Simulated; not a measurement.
This is a relaxation of cell and atoms with a plane-wave code on MgZnO2, ordered on the wurtzite lattice with 4 atoms a cell; the level of theory is PBE. The start is a rough guess from atomic radii.

```yaml
crystal:
  lattice:
    - [2.9371015009, 0.0, 0.0]
    - [-1.4685507505, 2.5436045133, 0.0]
    - [0.0, 0.0, 4.796286751]
  atoms:
    - { symbol: Mg, position: [0.3333333333, 0.6666666667, 0.0] }
    - { symbol: Zn, position: [0.6666666667, 0.3333333333, 0.5] }
    - { symbol: O, position: [0.3333333333, 0.6666666667, 0.375] }
    - { symbol: O, position: [0.6666666667, 0.3333333333, 0.875] }
kpoints:
  mp_grid: { grid: [12, 12, 6] }
hamiltonian:
  xc: pbe
scf:
  occupations: { method: fermi_dirac, width: 0.02 }
relax:
  f_tol: 0.005
  cell: {}
```

Some lines of the output have been replaced by numbered gaps.
```
Pseudopotential: Mg, paw, valence charge 10, recommended cutoff 420 eV (normal)
Pseudopotential: Zn, paw, valence charge 12, recommended cutoff 420 eV (normal)
Pseudopotential: O, paw, valence charge 6, recommended cutoff 420 eV (normal)
Functional definition: PBE
Crystal: 4 atoms, lattice volume = 35.832 Å³
[1]
Bands: 21, of which v1, the nominal top of the filled ones, is band 17 counted from 1 (16 counted from 0)
[2]
relax step 1: F+E_penalty+E_count = -6378.48761402 eV  max|allowed force component| = 1.008e0 eV/Å  Δτ_max = 0.0000 Å  P = +75.128 GPa  Ω = 35.832 Å³
--- Relaxed structure (11 steps of the walk, 11 accepted, 3 SCFs on fresh bases) ---
[3]
```

Problem. What stood in the gaps? They hold the relaxed structure, the symmetry found, cutoff and plane waves at Γ.

Solution.
```
[1]
Basis set: ecut = 420 eV, 701 PW (Γ)
[2]
Symmetry: 6 space group operations
Space group: P3m1 (ITA 156)
[3]
  F+E_penalty+E_count = -6380.87419177 eV   max|allowed force component| = 5.864e-4 eV/Å
  cell:  # Å, volume = 49.0256 Å³
    - [3.298268, 0.000000, 0.000000]
    - [-1.649134, 2.856384, 0.000000]
    - [0.000000, 0.000000, 5.203804]
  atoms:
    - { symbol: Mg, position: [0.333333, 0.666667, -0.008645] }
    - { symbol: Zn, position: [0.666667, 0.333333, 0.498266] }
    - { symbol: O, position: [0.333333, 0.666667, 0.376872] }
    - { symbol: O, position: [0.666667, 0.333333, 0.883507] }
```
The trailing digits, and the zero of the energies, depend on the potentials and thresholds.

In 11 steps the volume changed by +36.8 %; between the first SCF and the last, each on a basis chosen for its cell, the energy fell by 597 meV an atom. At the end: it is trigonal, P3m1 (No. 156); conventional cell a = 3.298 Å, c = 5.204 Å, 12.26 Å³ an atom. Mg has 4 O at 1.99–2.01 Å; Zn has 4 O at 2.00–2.01 Å; O has 1 Mg at 2.01 Å and 3 Zn at 2.01 Å; O has 3 Mg at 1.99 Å and 1 Zn at 2.00 Å.

Command: `dft run input.yaml --threads 2 --pin off --max-ram 2211MiB --backend cpu --events-out ev --progress --plain --runs-dir out`. Wall time 60 s on 2 threads of Arm Neoverse V1, on a shared host, load about 0.3 per core; peak host memory 0.42 GiB.

All values are calculated for a non-magnetic cell, which may be hypothetical.
